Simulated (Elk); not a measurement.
## Structural energies of virtual metals along a row

Elk 11.2.3 (with local patches), all-electron APW+lo under PBE, scalar-relativistic bands without spin–orbit coupling, R·Kmax = 7.5, k spacing 0.17 Å⁻¹, smearing 0.05 to 0.08 eV. Each row is a metal of one kind of atom with the nuclear charge Z (fractional values are virtual atoms), in bcc, fcc and hcp (c/a = 1.62) at the volume given, which was set and not relaxed, so trends mix Z with V. N(EF) comes from the interpolated density of states. Spin is left out. Energies are extrapolated to zero smearing and carry up to 10 meV/atom of mesh noise.

```
    Z  V (Å³/atom)  fcc − bcc (meV/atom)  hcp − bcc (meV/atom)  N(EF) bcc (states/eV)  sphere radius (bohr)
37.00        91.23                    -3                    -4                   1.00                  2.60
39.19        31.13                  -124                     ?                   2.57                  2.60
43.00        14.60                  -179                     ?                   1.45                  2.39
43.66        14.75                     ?                  -548                   1.90                  2.40
46.26        16.01                   -38                   -14                   1.09                  2.47
47.00        18.72                   -36                   -29                   0.30                  2.60
48.00        23.11                   -49                   -43                   0.38                  2.60
48.52        26.67                   -20                   -10                   0.53                  2.60
49.35        27.68                   -12                    -1                   0.53                  2.60
```

(1) Give the missing entry: row "43.66", column "fcc − bcc (meV/atom)".

(2) Give the missing entry: row "39.19", column "hcp − bcc (meV/atom)".

(3) What belongs in the row "43.00", column "hcp − bcc (meV/atom)"?

Results:

(1) -431.

(2) -148.

(3) -247.

Time and hardware: 27 timed runs behind this took 11 to 66 s of wall time each (median 19 s), on one thread of various Arm Neoverse and Intel Xeon processors. Launch command: `OMP_NUM_THREADS=1 elk`. The hosts were shared with other jobs.
